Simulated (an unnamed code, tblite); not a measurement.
## A script for TiSeS (GFN1-xTB)

These are simulated results from tblite 0.8.0, not measurements. The cell was built from a prototype and was relaxed with r2SCAN in plane waves (unnamed code). It may be hypothetical. It is a single sheet, repeated along a and b, with vacuum along c. All runs are without spin polarisation.

In-plane lattice: a = 3.422 Å, b = 3.422 Å, γ = 120.0°; thickness between the outer nuclei 3.09 Å. Around Ti lie 3 S at 2.43 Å and 3 Se at 2.59 Å; around S lie 3 Ti at 2.43 Å; around Se lie 3 Ti at 2.59 Å.

tblite solves periodic systems at the zone centre alone, so the script builds a cluster of 3×3×1 conventional cells (27 atoms), which folds in a coarse mesh of k points.

run.py reads:

```python
import json
from ase import Atoms
from ase.build import make_supercell
from ase.units import Bohr, GPa, Hartree
from tblite.interface import Calculator

atoms = Atoms(['Ti', 'S', 'Se'],
              cell=[[3.42234813, 0.0, 0.0], [-1.71117407, 2.96384042, 0.0], [0.0, 0.0, 30.7862654]],
              scaled_positions=[[0.333333333, 0.666666667, 0.295173481], [0.666666667, 0.333333333, 0.341071681], [0.666666667, 0.333333333, 0.240769301]],
              pbc=True)
cluster = make_supercell(atoms, [[3, 0, 0], [0, 3, 0], [0, 0, 1]])
calc = Calculator('GFN1-xTB', cluster.numbers, cluster.positions / Bohr, lattice=cluster.cell[:] / Bohr, periodic=cluster.pbc)
calc.set('temperature', 0.02 / Hartree)
calc.set('max-iter', 150)
res = calc.singlepoint()
levels = res.get('orbital-energies') * Hartree
nv = round(res.get('orbital-occupations').sum() / 2)
cells = len(cluster) // len(atoms)
out = {'energy_per_cell': res.get('energy') * Hartree / cells, 'homo': levels[nv - 1], 'lumo': levels[nv],
       'stress': (-res.get('virial') * Hartree / cluster.get_volume() / GPa).tolist(), 'charges': res.get('charges')[:len(atoms)].tolist(), 'electrons': 2 * nv / cells}
json.dump(out, open('results.json', 'w'))
for key, value in out.items():
    print(key, value)
```

Command: `python run.py`.

The log:

```
------------------------------------------------------------
  cycle        total energy    energy error   density error
------------------------------------------------------------
      1     -66.86516895009  -6.6836378E+01   8.2645137E-01
      2     -60.91556866247   5.9496003E+00   2.8864954E+00
      3     -72.60590666528  -1.1690338E+01   6.2713046E-01
      4     -51.43781027545   2.1168096E+01   9.3924693E-01
      5     -73.87356193036  -2.2435752E+01   5.0684969E-01
      6     -75.81060599631  -1.9370441E+00   2.7302860E-01
      7     -76.11486274540  -3.0425675E-01   1.0021592E-01
      8     -76.14876839690  -3.3905652E-02   4.5900161E-02
      9     -76.15710157244  -8.3331755E-03   3.7013745E-02
     10     -76.16309216649  -5.9905940E-03   1.8707054E-02
     11     -76.16440646245  -1.3142960E-03   1.1245697E-02
     12     -76.16525407657  -8.4761412E-04   9.8066993E-04
     13     -76.16526374117  -9.6646014E-06   3.5202678E-04
     14     -76.16526622808  -2.4869067E-06   1.5070213E-04
     15     -76.16526633979  -1.1170795E-07   1.8304917E-04
     16     -76.16526660061  -2.6081837E-07   5.8653315E-05
     17     -76.16526661994  -1.9334522E-08   3.0711723E-05
     18     -76.16526662692  -6.9812103E-09   2.2376771E-05
     19     -76.16526663901  -1.2088620E-08   5.1671453E-06
------------------------------------------------------------

energy_per_cell -230.28471912922407
homo -10.930486107763834
lumo -10.379588871927549
stress [[-0.4993327006932125, -1.5368132330493044e-06, 2.9309750933925903e-09], [-1.536813232966285e-06, -0.49933448052766055, -1.5116070653008383e-09], [2.930975095646741e-09, -1.5116070121385272e-09, -1.210148831709003]]
charges [0.17626994479869273, -0.13416568164210066, -0.042105608563507486]
electrons 16.0
```

The cycle table is in hartree for the whole cluster, and the lines after it are in eV (the energy for one cell). The printed stress is in GPa and positive in compression, and the pressure is its mean diagonal, here averaged over the vacuum too.

GFN1-xTB gives a gap of 0.55 eV. On the same cell, plane-wave PBE (unnamed code, 12×12×1 k points and the special points) gives a gap of 0.64 eV and r2SCAN a gap of 0.93 eV; on shared hosts these took about 17 and 47 core-seconds on the 3-atom cell. Semilocal gaps usually lie below measured ones. xTB was fitted to molecules, so gaps, charges and pressures of solids can be far off, and the gap also depends on the size of the cluster.

xTB was fitted mostly to molecules, and a small cluster samples few k points, so gaps, pressures and kinks along a curve can be far from a solid's.

Spin-orbit coupling is left out.
